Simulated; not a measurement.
**InCl: from a first guess to the relaxed zincblende type**

First guess:

```
CELL_PARAMETERS angstrom
0.00000 2.88182 2.88182
2.88182 0.00000 2.88182
2.88182 2.88182 0.00000
ATOMIC_POSITIONS crystal
In 0.00000 0.00000 0.00000
Cl 0.25000 0.25000 0.25000
```

Level of theory: DFT, PBE, PAW with the program's default frozen-core files, scalar-relativistic.

Cell and atoms relax within the symmetry of the start on a 10×10×10 k mesh with 0.05 eV Fermi–Dirac smearing.

The start is built from a prototype, known or not as a phase of this compound; the cutoff is 420 eV.

No spin–orbit coupling, which matters for the heavy atoms here.

**Question.** What is the pressure of the first guess?

**Answer.** 31.0 GPa.

**Question.** What does it relax to?

**Answer.** a = 7.144 Å, b = 7.144 Å, c = 7.144 Å, α = 90.00°, β = 90.00°, γ = 90.00° (conventional cell), 45.58 Å³ per atom:
```cif
data_structure
_symmetry_space_group_name_H-M 'F-43m'
_symmetry_Int_Tables_number 216
_cell_length_a 7.1441
_cell_length_b 7.1441
_cell_length_c 7.1441
_cell_angle_alpha 90.000
_cell_angle_beta 90.000
_cell_angle_gamma 90.000
_cell_volume 364.63
loop_
_atom_site_label
_atom_site_type_symbol
_atom_site_symmetry_multiplicity
_atom_site_Wyckoff_symbol
_atom_site_fract_x
_atom_site_fract_y
_atom_site_fract_z
_atom_site_occupancy
In1 In 4 a 0.00000 0.00000 0.00000 1
Cl1 Cl 4 d 0.25000 0.25000 0.75000 1
```

**Question.** How much energy does the relaxation release?

**Answer.** 1266 meV/atom.

The run behind this (2 atoms in its input) needed 46 s of wall time on one thread (processor not recorded). The command was `dft run input.yaml --threads 1 --pin off --max-ram 2048MiB --backend cpu --events-out ev --progress --plain --runs-dir out`. The program was a development build.
